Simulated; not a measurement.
## Structure search: one Sc₂Ga₄S candidate

These are results of an electronic-structure code, DFT PBE, scalar-relativistic, plane waves, PAW, not measurements. Cutoff 420 eV, Gaussian smearing, Γ-centred meshes. Cell and atoms relax first on a coarse mesh, the cell is then made exact in the group found at 0.06 to 0.08 Å, and last on a converged mesh; the steps can't lower the symmetry of their start. No spin polarisation.

The guess for Sc₂Ga₄S was proposed by analogy with related compounds (P-3m1, No. 164). Its size is a guess.

```
CELL_PARAMETERS angstrom
4.00000 0.00000 0.00000
-2.00000 3.46410 0.00000
0.00000 0.00000 9.25000
ATOMIC_POSITIONS crystal
Sc 0.33333 0.66667 0.14000
Sc 0.66667 0.33333 0.86000
Ga 0.00000 0.00000 0.67000
Ga 0.33333 0.66667 0.58000
Ga 0.00000 0.00000 0.33000
Ga 0.66667 0.33333 0.42000
S 0.00000 0.00000 0.00000
```

Energies over the elements count from the elements' standard structures at the same level, with no fitted energy shifts.

Task: Which structure results?

Result: The symmetry stays P-3m1 (No. 164). The volume per atom grows by 8.2 %, from 18.3 to 19.8 Å³. The shortest distance stays 2.45 Å (Ga–Ga). Conventional cell: a = 4.118 Å, c = 9.446 Å. Sc is surrounded by 3 S at 2.72 Å, 3 Ga at 2.83 Å, 3 Ga at 3.20 Å and 3 Sc at 3.55 Å; around Ga on its first site lie 4 Ga at 2.45–2.53 Å and 3 Sc at 3.20 Å; around Ga on its second site lie 3 Ga at 2.45 Å and 3 Sc at 2.83 Å; around S lie 6 Sc at 2.72 Å.

```yaml
crystal:
  lattice:
    - [4.11763, 0.00000, 0.00000]
    - [-2.05881, 3.56597, 0.00000]
    - [0.00000, 0.00000, 9.44627]
  atoms:
    - { symbol: Sc, position: [0.33333, 0.66667, 0.13956] }
    - { symbol: Sc, position: [0.66667, 0.33333, 0.86044] }
    - { symbol: Ga, position: [0.00000, 0.00000, 0.63405] }
    - { symbol: Ga, position: [0.33333, 0.66667, 0.69731] }
    - { symbol: Ga, position: [0.00000, 0.00000, 0.36595] }
    - { symbol: Ga, position: [0.66667, 0.33333, 0.30269] }
    - { symbol: S, position: [0.00000, 0.00000, 0.00000] }
```

Task: Give its energy and gap.

Result: The energy over the elements is −0.61 eV/atom and the gap on the 12×12×4 mesh of the 7-atom cell is 0 eV (a metal).

The last run used Gaussian smearing of 0.10 eV. The reference form of S is held partly by dispersion forces, which this level lacks. A later test with randomly moved atoms led to a structure 58 meV/atom lower, so this end is a saddle point or a shallow minimum. Another cell of the same search, in P-1, lies 58 meV/atom lower, so this cell isn't the stable form at this level.

Wall-clock times with 7 atoms in the input, where recorded: PBE single point, 24 s; PBE cell relaxation (3 runs), 55 s to 8.2 min each. They ran on one thread of Intel Xeon Platinum 8488C (Sapphire Rapids). Launch command: `dft run input.yaml --threads 1 --pin off --max-ram 2560MiB --backend cpu --events-out ev --progress --plain --runs-dir out`. This isn't a like-for-like benchmark. The hosts were shared, so the times are rough. The program was a development build.
